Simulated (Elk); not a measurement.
A metal with nuclear charge 49.21 (In–Sn)

The nuclei carry fractional charges, and the cell as many electrons: an alchemical model of alloying.

Elk 11.2.3 (with local patches), all-electron APW+lo, PBEsol, scalar-relativistic bands, R·Kmax = 7.5, lmax = 8, energies extrapolated to zero smearing, Fermi–Dirac smearing of 0.082 eV, spheres of 2.60 bohr, meshes bcc 14×14×14, fcc 14×14×14, hcp 13×13×7; all structures at 29.00 Å³/atom, hcp at c/a = 1.62. For eight real non-magnetic metals such differences agreed with a second LAPW code within 2 meV/atom on the same meshes, but the meshes themselves leave up to 10 meV/atom. N(EF) comes from the interpolated density of states. The volume was set, not relaxed.

**Question.** Which structure is lowest at this volume?

**Answer.** fcc, 12 meV/atom below bcc:

```json
{"structure": "bcc", "E − E(bcc, no spin) (meV/atom)": "0.0", "N(EF), interpolated DOS (states/eV/atom)": "0.52"}
{"structure": "fcc", "E − E(bcc, no spin) (meV/atom)": "-12.5", "N(EF), interpolated DOS (states/eV/atom)": "0.48"}
{"structure": "hcp", "E − E(bcc, no spin) (meV/atom)": "1.7", "N(EF), interpolated DOS (states/eV/atom)": "0.60"}
```

Timing: 3 timed runs behind this needed 22 to 47 s of wall time each, on one thread of Arm Neoverse N1. Launch command: `OMP_NUM_THREADS=1 elk`. The hosts were shared with other jobs.
